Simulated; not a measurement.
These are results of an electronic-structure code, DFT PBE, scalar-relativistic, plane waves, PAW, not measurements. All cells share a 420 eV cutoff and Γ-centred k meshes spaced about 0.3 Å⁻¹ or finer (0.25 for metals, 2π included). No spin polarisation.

Temperature and zero-point effects are left out.

Two relaxed structures of Be₂CdSe₃:

A.

```cif
data_structure
_symmetry_space_group_name_H-M 'P3m1'
_symmetry_Int_Tables_number 156
_cell_length_a 3.8637
_cell_length_b 3.8637
_cell_length_c 9.7701
_cell_angle_alpha 90.000
_cell_angle_beta 90.000
_cell_angle_gamma 120.000
_cell_volume 126.31
loop_
_atom_site_label
_atom_site_type_symbol
_atom_site_symmetry_multiplicity
_atom_site_Wyckoff_symbol
_atom_site_fract_x
_atom_site_fract_y
_atom_site_fract_z
_atom_site_occupancy
Be1 Be 1 b 0.33333 0.66667 0.35150 1
Be2 Be 1 c 0.66667 0.33333 0.65091 1
Cd1 Cd 1 a 0.00000 0.00000 0.01111 1
Se1 Se 1 c 0.66667 0.33333 0.87664 1
Se2 Se 1 a 0.00000 0.00000 0.28041 1
Se3 Se 1 b 0.33333 0.66667 0.57942 1
```

B.

```cif
data_structure
_symmetry_space_group_name_H-M 'P6_3mc'
_symmetry_Int_Tables_number 186
_cell_length_a 3.8523
_cell_length_b 3.8523
_cell_length_c 19.6350
_cell_angle_alpha 90.000
_cell_angle_beta 90.000
_cell_angle_gamma 120.000
_cell_volume 252.35
loop_
_atom_site_label
_atom_site_type_symbol
_atom_site_symmetry_multiplicity
_atom_site_Wyckoff_symbol
_atom_site_fract_x
_atom_site_fract_y
_atom_site_fract_z
_atom_site_occupancy
Be1 Be 2 b 0.33333 0.66667 0.67576 1
Be2 Be 2 b 0.66667 0.33333 0.82569 1
Cd1 Cd 2 b 0.66667 0.33333 0.50580 1
Se1 Se 2 b 0.66667 0.33333 0.63975 1
Se2 Se 2 b 0.33333 0.66667 0.78971 1
Se3 Se 2 b 0.33333 0.66667 0.43829 1
```

**Question.** Which form is favoured at zero pressure, and by what margin per atom?

**Answer.** A is lower, by 5 meV/atom. A has Be and Cd ordered on zinc blende sites, space group P3m1 (No. 156), 21.1 Å³/atom and a gap of 1.44 eV on its mesh; B has Be and Cd ordered on wurtzite sites, space group P6_3mc (No. 186), 21.0 Å³/atom and a gap of 1.40 eV. Counting Se atoms around Be and Cd (those within 1.25 times the shortest such distance or 1.15 times the sum of covalent radii, 1.27 where that leaves under three), A and B both have Be 4, Cd 4. Both come from trial cells of a structure search, whose lowest cell (Cmc2_1, 20.7 Å³/atom) lies 86 meV/atom below the lower of the two.

Kohn–Sham gaps at this level usually fall short of measured ones. Cells relaxed within their symmetry can be saddle points. Some types were kept out of the candidates beforehand, so the set may lack a known form.

Cost: 3 of the runs behind this (PBE cell relaxation; inputs of 6 to 12 atoms) took 3.4 to 8.3 min of wall time each, on one thread of Arm Neoverse V1. Launch command: `dft run input.yaml --threads 1 --pin off --max-ram 2560MiB --backend cpu --events-out ev --progress --plain --runs-dir out`. The hosts were shared, and the program was a development build.
